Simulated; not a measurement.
Crystal: H, diamond type, 2 atoms in the cell.

The calculation used r²SCAN, all-electron LAPW, point nucleus.

k-mesh 19×19×19 Γ-centred; Fermi–Dirac smearing of 0.1 eV; no spin polarisation.

(1) What equilibrium volume, lattice constant and bulk modulus does this give?

## Answers

(1) V₀ = 3.354 Å³/atom (a₀ = 2.994 Å), B₀ = 97.1 GPa, B₀′ = 3.14. The points behind the fit:

```tsv
V (Å³/atom)	a (Å)	E − E(min) (meV/atom)	P (GPa)
3.150	2.9319	4.10	6.72
3.253	2.9634	0.97	3.12
3.356	2.9943	0.00	-0.04
3.459	3.0246	0.94	-2.83
3.561	3.0542	3.55	-5.29
```

This cubic structure is a model: it isn't the usual form of the substance at ambient conditions, and such phases are metastable or hypothetical. The k-mesh is modest, so these values aren't fully converged in k.
